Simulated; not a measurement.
A trial cell of Te5W, before relaxation:

```cif
data_structure
_symmetry_space_group_name_H-M 'P 1'
_symmetry_Int_Tables_number 1
_cell_length_a 6.4619
_cell_length_b 6.4619
_cell_length_c 6.4619
_cell_angle_alpha 60.000
_cell_angle_beta 60.000
_cell_angle_gamma 60.000
_cell_volume 190.79
loop_
_atom_site_label
_atom_site_type_symbol
_atom_site_fract_x
_atom_site_fract_y
_atom_site_fract_z
_atom_site_occupancy
Te1 Te 0.25000 0.25000 0.25000 1
Te2 Te 0.12500 0.62500 0.62500 1
Te3 Te 0.62500 0.62500 0.62500 1
Te4 Te 0.62500 0.12500 0.62500 1
Te5 Te 0.62500 0.62500 0.12500 1
W1 W 0.00000 0.00000 0.00000 1
```

Theory: DFT PBE, scalar-relativistic, plane waves, PAW. Cutoff 420 eV, Gaussian smearing, Γ-centred meshes. Cell and atoms relax first on a coarse mesh and then on a finer one. In between, the cell is made exact in the group found at 0.06 Å. In metals the finer mesh still leaves noise of several meV/atom or more. The steps can't lower the symmetry of their start. No spin polarisation.

A guess keeps its type if space group and coordination stay and the shape of the cell changes little (axis ratios within about 15 %, angles within 6°); the volume may change.

Question: Does this structure survive the relaxation?

Answer: It keeps its type. The symmetry stays F-43m (No. 216). The volume per atom shrinks by 13.9 %, from 31.8 to 27.4 Å³. The shortest distance goes from 3.23 Å (Te–Te) to 3.05 Å (Te–Te). Counting neighbours within 15 % of an atom's shortest distance, the start has Te 6/16, W 16 and the end Te 6/16, W 16.

The last run used an 8×8×8 mesh for its 6-atom cell and Gaussian smearing of 0.10 eV. These runs have no spin–orbit coupling, which can matter for Te and W. The cell is a metal run without spin; a magnetic state may lie lower. Symmetry constrained the relaxation, so the result can be a saddle point. Another cell of Te5W relaxed alike, in P-62m, lies 1.12 eV/atom lower, so this cell isn't the stable form at this level.

In counts of neighbours, a slash parts the counts of unlike sites.

Wall time of the runs with 6 atoms in the input, where recorded: PBE single point, 5 s; PBE cell relaxation (3 runs), 31 s to 4.2 min each. They ran on one thread of Arm Neoverse V2. Launch command: `dft run input.yaml --threads 1 --pin off --max-ram 2560MiB --backend cpu --events-out ev --progress --plain --runs-dir out`. Each time covers all that its run computed. The hosts were shared, so the times are rough. The program was a development build.
